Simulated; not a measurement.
Input and command of a calculation (plane waves; scalar-relativistic PAW potentials unless the input names others):

```yaml
crystal:
  lattice:
    - [5.3365791061, 0.0, 0.0]
    - [0.0, 5.3365791061, 0.0]
    - [0.0, 0.0, 5.3365791061]
  atoms:
    - { symbol: Si, position: [0.0, 0.5, 0.25] }
    - { symbol: Si, position: [0.0, 0.5, 0.75] }
    - { symbol: Si, position: [0.25, 0.0, 0.5] }
    - { symbol: Si, position: [0.75, 0.0, 0.5] }
    - { symbol: Si, position: [0.5, 0.75, 0.0] }
    - { symbol: Si, position: [0.5, 0.25, 0.0] }
    - { symbol: Sb, position: [0.0, 0.0, 0.0] }
    - { symbol: Sb, position: [0.5, 0.5, 0.5] }
basis:
  ecutwfc: 420
  precision: f64
  xc_grid: 3
kpoints:
  mp_grid: { grid: [8, 8, 8], shift: [0.5, 0.5, 0.5] }
hamiltonian:
  xc: pbe
scf:
  occupations: { method: gaussian, width: 0.1 }
  eigensolver: { kind: davidson }
output:
  forces: true
  eigenvalues: true
  stress: true
```

```bash
dft run input.yaml --threads 1 --pin off --max-ram 2560MiB --backend cpu --events-out ev --progress --plain --runs-dir out
```

Abridged log:
```
Pseudopotentials: kind: paw
Pseudopotential: Si, paw, valence charge 4, recommended cutoff 420 eV (normal)
Pseudopotential: Sb, paw, valence charge 15, recommended cutoff 420 eV (normal)
Functional definition: PBE
Crystal: 8 atoms, lattice volume = 151.981 Å³
Basis set: ecut = 420 eV, 2945 PW (Γ), exchange–correlation on 108×108×108 points (27 copies of the dense FFT grid, shifted against one another)
Bands: 35, of which v1, the nominal top of the filled ones, is band 27 counted from 1 (26 counted from 0)
Symmetry: 48 space group operations
Space group: Pm-3n (ITA 223), of the structure as read, at distance tolerance 5.3e-5 Å
k-points: 20 of 512
Initial density: superposition of atomic densities (neutral atoms: chi_scale 0, normalization atom), corrected by the library's trained network
Initial wavefunctions: pseudopotential atomic-orbital guess
Functional: x = pbe(κ = 0.804, μ = 0.21951497), c = pbe(β = 0.06672455)
SCF iter   1: F=—  HF=-16778.052875 eV  |F-HF|=—  |Δ(HF+E_count)|=         —  Δρ=2.03e-3  dr2=7.16e-3  ethr=1.77e-3  ⟨swp⟩=8.0  Hψ=3209  notcnv=0
SCF iter   2: F=—  HF=-16778.053527 eV  |F-HF|=—  |Δ(HF+E_count)|=   6.52e-4  Δρ=1.21e-3  dr2=2.51e-3  ethr=1.33e-5  ⟨swp⟩=4.7  Hψ=1568  notcnv=0  defer=10
SCF iter   3: F=—  HF=-16778.053584 eV  |F-HF|=—  |Δ(HF+E_count)|=   5.67e-5  Δρ=1.27e-4  dr2=1.50e-5  ethr=2.97e-8  ⟨swp⟩=5.3  Hψ=3577  notcnv=0  defer=1
SCF iter   4: F=—  HF=-16778.053580 eV  |F-HF|=—  |Δ(HF+E_count)|=   3.96e-6  Δρ=4.11e-5  dr2=2.13e-6  ethr=2.78e-8  ⟨swp⟩=3.0  Hψ=1455  notcnv=0
SCF iter   5: F=-16778.053580 eV  HF=-16778.053580 eV  |F-HF|=1.16e-8  |Δ(HF+E_count)|=   3.41e-7  Δρ=8.05e-6  dr2=7.70e-8  ethr=3.95e-9  ⟨swp⟩=3.1  Hψ=1546  notcnv=0
SCF iter   6: F=-16778.053580 eV  HF=-16778.053580 eV  |F-HF|=2.33e-10  |Δ(HF+E_count)|=   1.85e-9  Δρ=1.24e-6  dr2=1.81e-9  ethr=1.43e-10  ⟨swp⟩=3.6  Hψ=1536  notcnv=0
SCF 1 converged in 6 iterations: F = -16778.053580 eV  dr2 = 1.81e-9
  Residual-converged pass: ⟨swp⟩=3.9  Hψ=1657  notcnv=0  max |occ|·‖R‖ = 6.5e-6 eV (tolerance 6.7e-6 eV) dr2=1.70e-9  dr2_onsite=3.72e-10  max |Δocc| = 2.0e-8
SCF converged after 6 iterations
Free energy (F): -16778.053580 eV
Harris-Foulkes:  -16778.053580 eV  (|F-HF|=2.33e-10)
Internal energy: -16778.033480 eV  (E = F + TS)
E sigma→0 (E₀):  -16778.043530 eV
Entropy (-TS):   -0.020100 eV (-2.513 meV/atom)
Fermi energy:    10.087728 eV
--- Forces (eV/Å), atoms counted from 1 ---
  atom   1  Si     0.00000000     0.00000000     0.00000000
  atom   2  Si     0.00000000     0.00000000     0.00000000
  atom   3  Si     0.00000000     0.00000000     0.00000000
  atom   4  Si     0.00000000     0.00000000     0.00000000
  atom   5  Si     0.00000000     0.00000000     0.00000000
  atom   6  Si     0.00000000     0.00000000     0.00000000
  atom   7  Sb     0.00000000     0.00000000     0.00000000
  atom   8  Sb     0.00000000     0.00000000     0.00000000
--- Stress (GPa, compression-positive) ---
       -0.084329       0.000000       0.000000
        0.000000      -0.084329       0.000000
        0.000000       0.000000      -0.084329
  P = ⅓ Tr σ = -0.0843 GPa (-0.843 kbar)
```

Apart from outputs, empty bands and the relaxation, which only the reference makes, the input differs from a reference run on usual settings in kpoints.mp_grid.shift: not typed → [0.5, 0.5, 0.5]; scf.eigensolver.kind: not typed → "davidson"; basis.precision: not typed → "f64"; basis.xc_grid: not typed → 3. The reference, at the same geometry, ended its own course with pressure -0.01 GPa, largest force 0.000 eV/Å, no gap on the mesh. This run converged in 6 SCF iterations with an energy at zero smearing 8.19 meV/atom above the reference's, pressure -0.08 GPa, largest force 0.000 eV/Å, no gap on the mesh.

Time: 7.7 s on 1 thread of AMD EPYC 7R43 64-Core Processor (Zen 3), on a shared host, peak memory 0.45 GiB.